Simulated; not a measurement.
## A defect in a wire: Al wire along [110], 5 atoms a period, Ag in place of one Al

Wanted: the relaxed defect and the transmission past it, beside the channels of the perfect wire.

Program: an electronic-structure code. Level of theory: DFT PBE, plane waves, PAW; relaxation of a wire's period, in the first sound run; inputs show where later runs differ. Results are calculated unless marked as measured.

## 1. Starting point

The cell holds 5 atoms: 5 Al. Cell: a = 10.840 Å, b = 11.085 Å, c = 2.857 Å, α = 90.0°, β = 90.0°, γ = 90.0°. Vacuum lies along a and b. The structure's axis is c.

## 2. The relaxed wire

Band widths follow the bond lengths, so the wire is relaxed first. The atoms and the third cell vector are free; the box across stays fixed as vacuum. A Fermi-Dirac smearing is set since the result may be a metal. The pressure printed is a third of the stress's trace over the whole box, vacuum included; only the stress along the axis is relaxed.

The input, input.yaml:

```yaml
crystal:
  lattice:
    - [10.84, 0.0, 0.0]
    - [0.0, 11.085, 0.0]
    - [0.0, 0.0, 2.856711396]
  atoms:
    - { symbol: Al, position: [0.5, 0.435575616, 0.0] }
    - { symbol: Al, position: [0.313653137, 0.564430437, 0.5] }
    - { symbol: Al, position: [0.686346863, 0.306720794, 0.5] }
    - { symbol: Al, position: [0.686346863, 0.564430437, 0.5] }
    - { symbol: Al, position: [0.5, 0.693285259, 0.0] }
kpoints:
  mp_grid: { grid: [1, 1, 29] }
scf:
  occupations: { method: fermi_dirac, width: 0.05 }
hamiltonian:
  xc: pbe
relax:
  cell: { fix: [a, b, alpha, beta, gamma] }
  max_steps: 60
```

The run is started by

```
$ dft run input.yaml --threads 4 --pin off --max-ram 16384MiB --backend cpu --events-out ev --progress --plain --runs-dir out
```

Numbers of over 12 decimals in the logs are rounded to 6 here.

Output:

```text
Engine: dft, aarch64-unknown-linux-gnu
Pseudopotentials: kind: paw
Pseudopotential: Al, paw, valence charge 3, recommended cutoff 420 eV (normal), Al.paw
Functional definition: PBE
  parameter kappa = 0.804
  parameter beta = 0.066725
  exchange = pbe_x(kappa = kappa, mu = beta*pi^2/3)
  correlation = pbe_c(beta = beta)
Crystal: 5 atoms, lattice volume = 343.266 Å³
Basis set: ecut = 420 eV, 6737 PW (Γ), exchange–correlation on 150×150×40 points (8 copies of the dense FFT grid, shifted against one another)
Bands: 13, of which v1, the nominal top of the filled ones, is band 8 counted from 1 (7 counted from 0)
Symmetry: 2 space group operations
Space group: Pm (ITA 6), of the structure as read, at distance tolerance 7.0e-5 Å
k-points: 15 of 29
Non-local potential: Al, projectors of the file, l = 0: 2, l = 1: 2, l = 2: 1
PAW form: soft (Blöchl's): semilocal exchange-correlation on the pseudo side does not see the compensation charge
PAW one-centre angular grid: Al, 110 points (default); XC on 64 Gauss nodes
Initial density: superposition of atomic densities (neutral atoms: chi_scale 0, normalization atom), corrected by the library's trained network
Initial wavefunctions: pseudopotential atomic-orbital guess
Functional: x = pbe(κ = 0.804, μ = 0.219515), c = pbe(β = 0.066725)
SCF iter   1: F=—  HF=-2683.815027 eV  |F-HF|=—  |Δ(HF+E_count)|=         —  Δρ=1.77e-3  dr2=4.23e-2  ethr=1.77e-3  ⟨swp⟩=8.7  Hψ=1597  notcnv=0
preconditioner: auto → LDOS  [metal: Δε(μ)=0.017 eV  Ē_g=5.284 eV  σ=0.050 eV  W_gap=0.09  n_scr=20 (ndim 8)  ℏωp=7.8 eV  f_vac=0.437  D(μ)=4.14/eV (n_scr^D=20)  β→1.0]
SCF iter   2: F=—  HF=-2683.811815 eV  |F-HF|=—  |Δ(HF+E_count)|=   3.21e-3  Δρ=6.31e-4  dr2=2.78e-3  ethr=2.82e-4  ⟨swp⟩=2.8  Hψ=442  notcnv=0
SCF iter   3: F=—  HF=-2683.812229 eV  |F-HF|=—  |Δ(HF+E_count)|=   4.13e-4  Δρ=2.40e-4  dr2=1.16e-3  ethr=1.85e-5  ⟨swp⟩=2.9  Hψ=353  notcnv=0
SCF iter   4: F=—  HF=-2683.812175 eV  |F-HF|=—  |Δ(HF+E_count)|=   5.34e-5  Δρ=9.42e-5  dr2=1.16e-4  ethr=7.72e-6  ⟨swp⟩=2.3  Hψ=271  notcnv=0
SCF iter   5: F=—  HF=-2683.812170 eV  |F-HF|=—  |Δ(HF+E_count)|=   4.97e-6  Δρ=2.29e-5  dr2=1.09e-5  ethr=7.75e-7  ⟨swp⟩=2.1  Hψ=295  notcnv=0
SCF iter   6: F=—  HF=-2683.812150 eV  |F-HF|=—  |Δ(HF+E_count)|=   1.99e-5  Δρ=6.10e-6  dr2=7.76e-7  ethr=7.27e-8  ⟨swp⟩=2.7  Hψ=323  notcnv=0
SCF iter   7: F=-2683.812150 eV  HF=-2683.812150 eV  |F-HF|=2.22e-8  |Δ(HF+E_count)|=   1.02e-8  Δρ=1.81e-6  dr2=4.16e-8  ethr=6.67e-10  ⟨swp⟩=5.0  Hψ=729  notcnv=0
SCF 1 converged in 7 iterations: F = -2683.812150 eV  dr2 = 4.16e-8
  greatest PAW one-centre occupation: 0.503 electrons in one spin orbital (limit 2), on the Al atom at site 2 (counted from 0), in its partial waves of l = 0
relax step   1: F+E_penalty+E_count = -2683.81215042 eV  Δ(F+E_penalty+E_count) = +0.000e0 eV  max|allowed force component| = 4.066e-1 eV/Å  Δτ_max = 0.0000 Å  P = -1.290 GPa  Ω = 343.266 Å³  fix = [a, b, alpha, beta, gamma]  reactions: a -0.250, b -0.678 GPa; gamma -0.359 GPa/rad  (7 SCF iters, dr2 threshold 1.00e-7 eV, accepted)
Crystal: 5 atoms, lattice volume = 326.626 Å³
Basis set: ecut = 420 eV, 6437 PW (Γ), exchange–correlation on 150×150×40 points (8 copies of the dense FFT grid, shifted against one another)
Initial density: handed on by an earlier stage of this run
Initial wavefunctions: those handed on with the density
iter 1 solved again at ethr=6.11e-4 eV; its pass at ethr=3.10e-3 eV (dr2=9.16e-2 eV) is discarded
SCF iter   1: F=—  HF=-2684.158616 eV  |F-HF|=—  |Δ(HF+E_count)|=         —  Δρ=2.98e-3  dr2=1.03e-1  ethr=6.11e-4  ⟨swp⟩=1.1  Hψ=1817  notcnv=0
eigensolver tolerance schedule calibrated: the retry pair's looser diagonalisation under-reported the residual by θ = 0.11 (0.16/decade); ethr = c·dr2/N_el runs at the constant in force after the calibration composes with the one it found (an armed cap, an earlier calibration), c = 4.1e-2
preconditioner: auto → LDOS  [metal: Δε(μ)=0.110 eV  Ē_g=5.543 eV  σ=0.050 eV  W_gap=0.46  n_scr=24 (ndim 8)  ℏωp=8.0 eV  f_vac=0.452  D(μ)=3.61/eV (n_scr^D=20)  β→1.0]
SCF iter   2: F=—  HF=-2684.137935 eV  |F-HF|=—  |Δ(HF+E_count)|=   2.07e-2  Δρ=1.54e-3  dr2=2.65e-2  ethr=2.80e-4  ⟨swp⟩=3.1  Hψ=439  notcnv=0
SCF iter   3: F=—  HF=-2684.135688 eV  |F-HF|=—  |Δ(HF+E_count)|=   2.25e-3  Δρ=4.09e-4  dr2=2.54e-3  ethr=7.21e-5  ⟨swp⟩=2.1  Hψ=371  notcnv=0
SCF iter   4: F=—  HF=-2684.135473 eV  |F-HF|=—  |Δ(HF+E_count)|=   2.14e-4  Δρ=1.27e-4  dr2=2.09e-4  ethr=6.89e-6  ⟨swp⟩=2.1  Hψ=323  notcnv=0
SCF iter   5: F=—  HF=-2684.135459 eV  |F-HF|=—  |Δ(HF+E_count)|=   1.40e-5  Δρ=3.86e-5  dr2=1.79e-5  ethr=5.66e-7  ⟨swp⟩=2.9  Hψ=320  notcnv=0
SCF iter   6: F=—  HF=-2684.135458 eV  |F-HF|=—  |Δ(HF+E_count)|=   9.68e-7  Δρ=1.13e-5  dr2=1.10e-6  ethr=4.86e-8  ⟨swp⟩=2.1  Hψ=299  notcnv=0
SCF iter   7: F=-2684.135458 eV  HF=-2684.135458 eV  |F-HF|=4.29e-8  |Δ(HF+E_count)|=   1.58e-7  Δρ=2.85e-6  dr2=8.72e-8  ethr=1.36e-9  ⟨swp⟩=5.0  Hψ=726  notcnv=0
SCF 2 converged in 7 iterations: F = -2684.135458 eV  dr2 = 8.72e-8
  greatest PAW one-centre occupation: 0.489 electrons in one spin orbital (limit 2), on the Al atom at site 1 (counted from 0), in its partial waves of l = 0
relax step   2: F+E_penalty+E_count = -2684.13545839 eV  Δ(F+E_penalty+E_count) = -3.233e-1 eV  max|allowed force component| = 1.817e-1 eV/Å  Δτ_max = 0.1273 Å  P = -0.579 GPa  Ω = 326.626 Å³  energy of the carried Pulay correction = +1.498e-3 eV  fix = [a, b, alpha, beta, gamma]  reactions: a +0.336, b +0.066 GPa; gamma -0.051 GPa/rad  (7 SCF iters, dr2 threshold 5.00e-7 eV, accepted)
Crystal: 5 atoms, lattice volume = 309.834 Å³
Basis set: ecut = 420 eV, 6077 PW (Γ), exchange–correlation on 150×150×40 points (8 copies of the dense FFT grid, shifted against one another)
iter 1 solved again at ethr=6.83e-4 eV; its pass at ethr=3.10e-3 eV (dr2=1.02e-1 eV) is discarded
SCF iter   1: F=—  HF=-2684.331218 eV  |F-HF|=—  |Δ(HF+E_count)|=         —  Δρ=3.66e-3  dr2=1.03e-1  ethr=6.83e-4  ⟨swp⟩=1.0  Hψ=1776  notcnv=0
preconditioner: auto → LDOS  [metal: Δε(μ)=0.076 eV  Ē_g=5.660 eV  σ=0.050 eV  W_gap=0.36  n_scr=24 (ndim 8)  ℏωp=8.2 eV  f_vac=0.442  D(μ)=3.19/eV (n_scr^D=20)  β→1.0]
SCF iter   2: F=—  HF=-2684.303142 eV  |F-HF|=—  |Δ(HF+E_count)|=   2.81e-2  Δρ=1.36e-3  dr2=1.44e-2  ethr=6.83e-4  ⟨swp⟩=2.9  Hψ=385  notcnv=0
SCF iter   3: F=—  HF=-2684.304326 eV  |F-HF|=—  |Δ(HF+E_count)|=   1.18e-3  Δρ=4.88e-4  dr2=2.72e-3  ethr=9.60e-5  ⟨swp⟩=2.5  Hψ=373  notcnv=0
[...]
relax step   6: F+E_penalty+E_count = -2684.31427053 eV  Δ(F+E_penalty+E_count) = -1.013e-3 eV  max|allowed force component| = 3.286e-2 eV/Å  Δτ_max = 0.0641 Å  P = +0.032 GPa  Ω = 309.021 Å³  energy of the carried Pulay correction = +3.165e-3 eV  fix = [a, b, alpha, beta, gamma]  reactions: a +0.176, b -0.044 GPa; gamma -0.074 GPa/rad  (6 SCF iters, dr2 threshold 7.05e-8 eV, accepted)
relax step   7: F+E_penalty+E_count = -2684.31621869 eV  Δ(F+E_penalty+E_count) = -1.948e-3 eV  max|allowed force component| = 8.536e-3 eV/Å  Δτ_max = 0.0615 Å  P = +0.063 GPa  Ω = 308.814 Å³  energy of the carried Pulay correction = +3.185e-3 eV  fix = [a, b, alpha, beta, gamma]  reactions: a +0.144, b +0.021 GPa; gamma -0.008 GPa/rad  (6 SCF iters, dr2 threshold 6.75e-8 eV, accepted)
relax step   8: F+E_penalty+E_count = -2684.31749689 eV  Δ(F+E_penalty+E_count) = -1.278e-3 eV  max|allowed force component| = 2.023e-2 eV/Å  Δτ_max = 0.0955 Å  P = +0.032 GPa  Ω = 308.846 Å³  energy of the carried Pulay correction = +3.182e-3 eV  fix = [a, b, alpha, beta, gamma]  reactions: a +0.104, b -0.012 GPa; gamma -0.007 GPa/rad  (9 SCF iters, accepted)
relax step   9: F+E_penalty+E_count = -2684.31856071 eV  Δ(F+E_penalty+E_count) = -1.064e-3 eV  max|allowed force component| = 5.746e-2 eV/Å  Δτ_max = 0.1965 Å  P = -0.054 GPa  Ω = 308.865 Å³  energy of the carried Pulay correction = +3.181e-3 eV  fix = [a, b, alpha, beta, gamma]  reactions: a +0.006, b -0.125 GPa; gamma -0.035 GPa/rad  (7 SCF iters, dr2 threshold 2.56e-8 eV, accepted)
relax step  10: F+E_penalty+E_count = -2684.31951529 eV  Δ(F+E_penalty+E_count) = -9.546e-4 eV  max|allowed force component| = 1.373e-2 eV/Å  Δτ_max = 0.0270 Å  P = +0.029 GPa  Ω = 308.883 Å³  energy of the carried Pulay correction = +3.179e-3 eV  fix = [a, b, alpha, beta, gamma]  reactions: a +0.124, b -0.022 GPa; gamma -0.022 GPa/rad  (5 SCF iters, dr2 threshold 2.06e-7 eV, accepted)
relax step  11: F+E_penalty+E_count = -2684.31975212 eV  Δ(F+E_penalty+E_count) = -2.368e-4 eV  max|allowed force component| = 4.329e-3 eV/Å  Δτ_max = 0.0275 Å  P = +0.049 GPa  Ω = 308.850 Å³  energy of the carried Pulay correction = +3.182e-3 eV  fix = [a, b, alpha, beta, gamma]  reactions: a +0.157, b -0.010 GPa; gamma -0.013 GPa/rad  (6 SCF iters, dr2 threshold 1.18e-8 eV, accepted)
relax step  12: F+E_penalty+E_count = -2684.32021666 eV  Δ(F+E_penalty+E_count) = -4.645e-4 eV  max|allowed force component| = 9.892e-3 eV/Å  Δτ_max = 0.1025 Å  P = +0.034 GPa  Ω = 308.812 Å³  energy of the carried Pulay correction = +3.186e-3 eV  fix = [a, b, alpha, beta, gamma]  reactions: a +0.142, b -0.039 GPa; gamma -0.021 GPa/rad  (9 SCF iters, accepted)
relax step  13: F+E_penalty+E_count = -2684.32028002 eV  Δ(F+E_penalty+E_count) = -6.336e-5 eV  max|allowed force component| = 5.984e-3 eV/Å  Δτ_max = 0.0366 Å  P = +0.038 GPa  Ω = 308.802 Å³  energy of the carried Pulay correction = +3.187e-3 eV  fix = [a, b, alpha, beta, gamma]  reactions: a +0.142, b -0.030 GPa; gamma -0.016 GPa/rad  (8 SCF iters, accepted)
Basis set: ecut = 420 eV, 6049 PW (Γ), exchange–correlation on 150×150×36 points (8 copies of the dense FFT grid, shifted against one another)
Initial wavefunctions: pseudopotential atomic-orbital guess (no wavefunctions were taken with the density)
iter 1 solved again at ethr=9.94e-7 eV; its pass at ethr=3.10e-3 eV (dr2=1.49e-4 eV) is discarded
SCF iter   1: F=—  HF=-2684.318990 eV  |F-HF|=—  |Δ(HF+E_count)|=         —  Δρ=2.75e-5  dr2=2.25e-7  ethr=9.94e-7  ⟨swp⟩=3.3  Hψ=2197  notcnv=0
eigensolver tolerance schedule: the retry pair's looser diagonalisation over-reported the residual by 662.57 of it (diagonalisation noise at 0.27 of the residual, at the tolerance the schedule requests for it); recorded, not acted on — ethr = c·dr2/N_el stays at c = 1.0e-1
preconditioner: auto → LDOS  [metal: Δε(μ)=0.049 eV  Ē_g=5.683 eV  σ=0.050 eV  W_gap=0.24  n_scr=24 (ndim 8)  ℏωp=8.2 eV  f_vac=0.451  D(μ)=3.17/eV (n_scr^D=20)  β→1.0]
SCF iter   2: F=—  HF=-2684.318993 eV  |F-HF|=—  |Δ(HF+E_count)|=   2.57e-6  Δρ=2.37e-6  dr2=2.47e-8  ethr=1.50e-9  ⟨swp⟩=3.3  Hψ=431  notcnv=0
SCF iter   3: F=—  HF=-2684.318993 eV  |F-HF|=—  |Δ(HF+E_count)|=   6.25e-9  Δρ=6.26e-7  dr2=3.09e-9  ethr=1.65e-10  ⟨swp⟩=2.5  Hψ=303  notcnv=0
SCF iter   4: F=—  HF=-2684.318993 eV  |F-HF|=—  |Δ(HF+E_count)|=  1.07e-10  Δρ=1.22e-7  dr2=1.40e-10  ethr=2.06e-11  ⟨swp⟩=2.2  Hψ=297  notcnv=0
SCF iter   5: F=-2684.318993 eV  HF=-2684.318993 eV  |F-HF|=1.23e-11  |Δ(HF+E_count)|=  6.82e-12  Δρ=4.28e-8  dr2=1.95e-11  ethr=1.00e-12  ⟨swp⟩=5.0  Hψ=714  notcnv=0
SCF 14 converged in 5 iterations: F = -2684.318993 eV  dr2 = 1.95e-11
relax step  14: F+E_penalty+E_count = -2684.31899299 eV  Δ(F+E_penalty+E_count) = +1.287e-3 eV  max|allowed force component| = 5.654e-3 eV/Å  Δτ_max = 0.0000 Å  P = +0.030 GPa  Ω = 308.802 Å³  fix = [a, b, alpha, beta, gamma]  reactions: a +0.136, b -0.035 GPa; gamma -0.016 GPa/rad  stress off target by 1.20e-2 GPa on what of the cell is left free  SCF on the basis re-selected at this cell (its energy is not comparable with the rows above)  (5 SCF iters)
basis re-selected at this cell: Δ(F+E_penalty+E_count) = +1.287e-3 eV, ΔP = -0.008 GPa vs the last step (what re-selecting the basis moved, of the pressure what is left beyond the Pulay correction that the steps carried, after the strain that the cell walked since its last selection, with what the two solves' SCF thresholds leave and, on support functions, any second-order correction that the steps lacked; it is no measure of the basis error at this ecutwfc). The dense FFT grid was sized anew with the basis: this SCF ran on 75×75×18 points, the steps before it on 75×75×20, so part of this shift can come from that change (see relax.cell in the input reference). [rest of the remark cut]
SCF converged after 5 iterations
Free energy (F): -2684.318993 eV
Harris-Foulkes:  -2684.318993 eV  (|F-HF|=1.23e-11)
Internal energy: -2684.294523 eV  (E = F + TS)
E sigma→0 (E₀):  -2684.306758 eV
Entropy (-TS):   -0.024470 eV (-4.894 meV/atom)
Fermi energy:    -0.875546 eV
--- Per-component energies (eV) ---
  E_band       = -68.736734
  E_kinetic    = 104.670260
  E_local      = -770.906873  (includes V_loc(G=0)·N_el)
  E_nonlocal   = 54.066342
  E_hartree    = 348.937402
  E_xc         = -192.065742
  E_vxc        = -135.747864  (∫ρ·V_xc dr)
  E_paw        = -2337.071565  (= ΣΔE_a)
  E_vpaw       = -18.693387  (= ΣTr[D̂ρ^β])
  E_aug_tail   = -0.000011  (compensation charges beyond the density's cutoff)
  E_ewald      = 108.075662
  E_smearing   = -0.024470  (= −TS)
  E_closure    = -0.000000  (closes the sum)
  Σ components = -2684.318993   (vs F -2684.318993, Δ=0.00e0)
--- Forces (eV/Å), atoms counted from 1 ---
  atom   1  Al     0.00160751     0.00240683     0.00000000
  atom   2  Al     0.00565621     0.00008784     0.00000000
  atom   3  Al    -0.00367782     0.00360234     0.00000000
  atom   4  Al    -0.00387627    -0.00334878     0.00000000
  atom   5  Al     0.00030240    -0.00275309     0.00000000
  max |Σ_I F_I| component: 1.20e-5 eV/Å
--- Stress (GPa, compression-positive) ---
        0.136120       0.016100       0.000000
        0.016100      -0.035421       0.000000
        0.000000       0.000000      -0.012047
  P = ⅓ Tr σ = 0.0296 GPa (0.296 kbar)
--- Relaxed structure (13 steps of the walk, 13 accepted, 1 SCFs on fresh bases) ---
  F+E_penalty+E_count = -2684.31899299 eV   max|allowed force component| = 5.654e-3 eV/Å   (the final SCF, on the basis selected at the relaxed cell)
  cell:  # Å, volume = 308.8024 Å³
    - [10.84, 0, 0.0]
    - [0, 11.085, 0.0]
    - [0.0, 0.0, 2.569897]
  atoms:
    - { symbol: Al, position: [0.511282, 0.425367, 0.0] }
    - { symbol: Al, position: [0.301017, 0.511561, 0.500000] }
    - { symbol: Al, position: [0.725290, 0.352339, 0.500000] }
    - { symbol: Al, position: [0.683834, 0.596954, 0.500000] }
    - { symbol: Al, position: [0.464923, 0.678222, 0.0] }
```

Run time: 27 s. Hardware: 4 threads of Arm Neoverse V1, shared host; peak memory 0.54 GiB.

The steps of the relaxation:

| step | energy less that of the first step (eV) | largest force component (eV/Å) | pressure (GPa) | volume (Å³) |
| --- | --- | --- | --- | --- |
| 1 | 0.0000 | 0.4066 | -1.29 | 343.27 |
| 2 | -0.3233 | 0.1817 | -0.58 | 326.63 |
| 3 | -0.4919 | 0.0976 | -0.04 | 309.83 |
| 4 | -0.4981 | 0.0533 | 0.17 | 307.61 |
| 5 | -0.5011 | 0.0336 | 0.05 | 309.25 |
| 6 | -0.5021 | 0.0329 | 0.03 | 309.02 |
| 7 | -0.5041 | 0.0085 | 0.06 | 308.81 |
| 8 | -0.5053 | 0.0202 | 0.03 | 308.85 |
| 9 | -0.5064 | 0.0575 | -0.05 | 308.86 |
| 10 | -0.5074 | 0.0137 | 0.03 | 308.88 |
| 11 | -0.5076 | 0.0043 | 0.05 | 308.85 |
| 12 | -0.5081 | 0.0099 | 0.03 | 308.81 |
| 13 | -0.5081 | 0.0060 | 0.04 | 308.80 |
| 14* | -0.5068 | 0.0057 | 0.03 | 308.80 |

Relaxation steps marked * repeat the geometry before them on a plane-wave basis chosen anew for their cell, so energy and pressure can jump there.

The run keeps the 2 symmetry operations that it works with, so distortions that break them were not tested.

| cell as run | before | after | change |
| --- | --- | --- | --- |
| c (Å) | 2.857 | 2.570 | -10.0 % |

The atoms that moved most (Å, along periodic axes as changes of fractional coordinates times the final cell, across vacuum about the mean position):

| atom | dx | dy | dz | length |
| --- | --- | --- | --- | --- |
| Al3 | 0.422 | 0.506 | 0.000 | 0.659 |
| Al2 | -0.137 | -0.586 | 0.000 | 0.602 |
| Al5 | -0.380 | -0.167 | 0.000 | 0.415 |
| Al4 | -0.027 | 0.361 | 0.000 | 0.362 |
| Al1 | 0.122 | -0.113 | 0.000 | 0.167 |

The relaxed structure:

```xyz
5
Lattice="10.8400 0.0000 0.0000 0.0000 11.0850 0.0000 0.0000 0.0000 2.5699" Properties=species:S:1:pos:R:3
Al    5.5423    4.7152    0.0000
Al    3.2630    5.6707    1.2849
Al    7.8621    3.9057    1.2849
Al    7.4128    6.6172    1.2849
Al    5.0398    7.5181    0.0000
```

Numbers from this step:

```
energy at zero smearing    : -2684.3068 eV
cell length along the wire : 2.570 Å
```

The cell's length comes to 2.570 Å with spin left out.

[end of part 1 of 5]

[Logs are printed without paths, hosts, clocks, repeated set-up lines and the standing remarks that a program may print on its own settings, such as how far it seeks lower states.]

[Hosts, paths, dates, database ids (printed as entryN), source tags and the programs' standing remarks are cut or masked in the printed files.]
